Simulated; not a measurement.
## Relaxation: CdIn2Se4

Launch command:

```bash
dft run input.yaml --threads 2 --pin off --max-ram 3584MiB --backend cpu --events-out ev --progress --plain --runs-dir out
```

input.yaml:

```yaml
crystal:
  lattice:
    - [0.0, 5.910757, 0.0]
    - [5.910757, 0.0, 0.0]
    - [2.955379, 2.955379, -5.906471]
  atoms:
    - { symbol: Cd, position: [0.0, 0.0, 0.0] }
    - { symbol: In, position: [0.5, 0.5, 0.0] }
    - { symbol: In, position: [0.75, 0.25, 0.5] }
    - { symbol: Se, position: [0.37, 0.39, 0.74] }
    - { symbol: Se, position: [0.61, 0.11, 0.26] }
    - { symbol: Se, position: [0.89, 0.87, 0.74] }
    - { symbol: Se, position: [0.13, 0.63, 0.26] }
  symmetry: { tolerance: 0.0003 }
kpoints:
  mp_grid: { grid: [5, 5, 5], shift: [0, 0, 0] }
magnetization:
  spin_polarized: false
scf:
  occupations: { method: methfessel_paxton, width: 0.0807 }
  lower_state_search: "off"
hamiltonian:
  pseudopotentials: { kind: paw }
  xc: r2scan
basis:
  ecutwfc: 500
  fft_grid_basis: typed
relax:
  max_steps: 80
  cell: { p_target: 0.0 }
  f_tol: 0.03
output:
  forces: true
  stress: true
  eigenvalues: true
  bader: true
  populations: true
  elf: true
  write_potential: true
  volumetric_format: npy
  dos:
    e_range: [-12, 8]
    de: 0.05
    projected: { site_lists: { Cd: [Cd], In: [In], Se: [Se] } }
checkpoint:
  read: saved_state
```

Origin of the cell: a known structure type with other elements, at an estimated volume, so it need not be a known compound.

The saved state is a converged single point of the same cell.

Steps («new basis» is an SCF on plane waves selected anew at the same cell):

| step | ΔF (meV/atom) | max force component (eV/Å) | P (GPa) | volume (Å³) | SCF iterations | step was |
| --- | --- | --- | --- | --- | --- | --- |
| 1 | 0.0 | 0.371 | 1.41 | 206.35 | 6 | accepted |
| 2 | -7.1 | 0.289 | -0.74 | 203.90 | 7 | accepted |
| 3 | -13.6 | 0.036 | -0.09 | 206.71 | 7 | accepted |
| 4 | -13.8 | 0.004 | 0.01 | 205.76 | 6 | accepted |
| 5 | -13.8 | 0.002 | 0.00 | 205.69 | 7 | accepted |
| 6 | -13.8 | 0.002 | 0.00 | 205.69 | 4 | new basis |

Step 1, with forces in eV/Å:

```xyz
7
Lattice="0.000 5.911 0.000 5.911 0.000 0.000 2.955 2.955 -5.906" Properties=species:S:1:pos:R:3:forces:R:3 pbc="T T T" step=1
Cd    0.000    0.000    0.000    0.000    0.000    0.000
In    2.955    2.955    0.000    0.000    0.000    0.000
In    2.955    5.911   -2.953    0.000    0.000    0.000
Se    4.492    4.374   -4.371    0.358    0.072    0.371
Se    1.419    4.374   -1.536    0.072   -0.358   -0.371
Se    7.329    7.448   -4.371   -0.358   -0.072    0.371
Se    4.492    1.537   -1.536   -0.072    0.358   -0.371
```

Step 2, with forces in eV/Å:

```xyz
7
Lattice="0.000 5.905 0.000 5.905 0.000 0.000 2.953 2.953 -5.848" Properties=species:S:1:pos:R:3:forces:R:3 pbc="T T T" step=2
Cd    0.000    0.000    0.000    0.000    0.000    0.000
In    2.953    2.953    0.000    0.000    0.000    0.000
In    2.953    5.905   -2.924    0.000    0.000    0.000
Se    4.607    4.328   -4.205   -0.189    0.038   -0.289
Se    1.375    4.251   -1.642    0.038    0.189    0.289
Se    7.203    7.482   -4.205    0.189   -0.038   -0.289
Se    4.530    1.654   -1.642   -0.038   -0.189    0.289
```

Step 3, with forces in eV/Å:

```xyz
7
Lattice="0.000 5.939 0.000 5.939 0.000 0.000 2.969 2.969 -5.861" Properties=species:S:1:pos:R:3:forces:R:3 pbc="T T T" step=3
Cd    0.000    0.000    0.000    0.000    0.000    0.000
In    2.969    2.969    0.000    0.000    0.000    0.000
In    2.969    5.939   -2.931    0.000    0.000    0.000
Se    4.581    4.385   -4.273   -0.021   -0.036    0.008
Se    1.416    4.327   -1.588   -0.036    0.021   -0.008
Se    7.296    7.492   -4.273    0.021    0.036    0.008
Se    4.523    1.612   -1.588    0.036   -0.021   -0.008
```

Step 6, with forces in eV/Å:

```xyz
7
Lattice="0.000 5.937 0.000 5.937 0.000 0.000 2.968 2.968 -5.836" Properties=species:S:1:pos:R:3:forces:R:3 pbc="T T T" step=6
Cd    0.000    0.000    0.000    0.000    0.000    0.000
In    2.968    2.968    0.000    0.000    0.000    0.000
In    2.968    5.937   -2.918    0.000    0.000    0.000
Se    4.581    4.376   -4.249    0.000    0.002    0.001
Se    1.407    4.324   -1.587    0.002    0.000   -0.001
Se    7.292    7.498   -4.249    0.000   -0.002    0.001
Se    4.530    1.613   -1.587   -0.002    0.000   -0.001
```

```yaml
Free_energy_lowered_by: 13.8 meV/atom
Volume_change: -0.32 %
Final_pressure: 0.00 GPa
Relaxation_steps_listed: 6
Formation_energy_elements_under_the_same_functional_gases_as_molecules_uncorrected: -0.739 eV/atom
```

Caveats: the relaxation held the start's symmetry, so the end may be a saddle point.

Time: 4.2 min on 2 threads of Arm Neoverse V1 (shared host), peak memory 1.1 GiB, from a saved density.
